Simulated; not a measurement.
The calculation used DFT PBE, scalar-relativistic, plane waves, PAW. Settings: cutoff 420 eV, Γ-centred meshes spaced at most about 0.3 Å⁻¹, and about 0.25 Å⁻¹ or finer for metals (2π included), Gaussian smearing. No spin polarisation.

These are static total energies at zero pressure.

Question: Order these relaxed structures of Sc2F3 by energy, lowest first, with the energy over the lowest of them.
1.

```xyz
5
Lattice="2.8750 1.6599 2.3836 -2.8750 1.6599 2.3836 0.0000 -3.3198 2.3836" Properties=species:S:1:pos:R:3 pbc="T T T"
Sc    0.0000    0.0000    1.8615
Sc    0.0000    0.0000    5.2895
F     0.7409   -1.2833    3.5755
F     0.7409    1.2833    3.5755
F    -1.4819    0.0000    3.5755
```

2.

```xyz
5
Lattice="1.6961 0.9793 7.7035 -1.6961 0.9793 7.7035 0.0000 -1.9585 7.7035" Properties=species:S:1:pos:R:3 pbc="T T T"
Sc    0.0000    0.0000    8.9560
Sc    0.0000    0.0000   14.1545
F     0.0000    0.0000    0.0000
F     0.0000    0.0000    5.3492
F     0.0000    0.0000   17.7614
```

3.

```xyz
5
Lattice="4.6628 0.0000 0.0000 -2.3314 4.0381 0.0000 0.0000 0.0000 5.8887" Properties=species:S:1:pos:R:3 pbc="T T T"
Sc    0.0000    0.0000    1.3738
Sc    0.0000    0.0000    4.5149
F     0.7569    1.3110    0.0000
F     3.1490    0.0000    0.0000
F    -1.5745    2.7271    0.0000
```

Answer: 1 (0 meV/atom), 2 (63 meV/atom), 3 (231 meV/atom). Forms: cell 1 R32; cell 2 tetradymite type, R-3m; cell 3 P-62m. Counting F atoms around Sc (those within 1.25 times the shortest such distance or 1.15 times the sum of covalent radii, 1.27 where that leaves under three): cell 1 has Sc 6; cell 2 has Sc 6; cell 3 has Sc 3. All come from invented guesses. The lowest form computed isn't among them: it has space group C2/m (No. 12), 14.6 Å³/atom and lies 0.47 eV/atom below the best shown.

No dispersion correction is applied, so the spacing and binding between layers, chains or molecules are poorly described (R-3m, P-62m), and this can change margins and order among such cells. In R32, R-3m, P-62m an odd number of electrons in the primitive cell allows no gap without spin; a larger cell or a magnetic state could open one. A magnetic state wasn't ruled out in cells without spin, among them R32, R-3m, P-62m. Cells relaxed within their symmetry can be saddle points. Some candidate types were left out of the draw beforehand, so a known form may be missing.
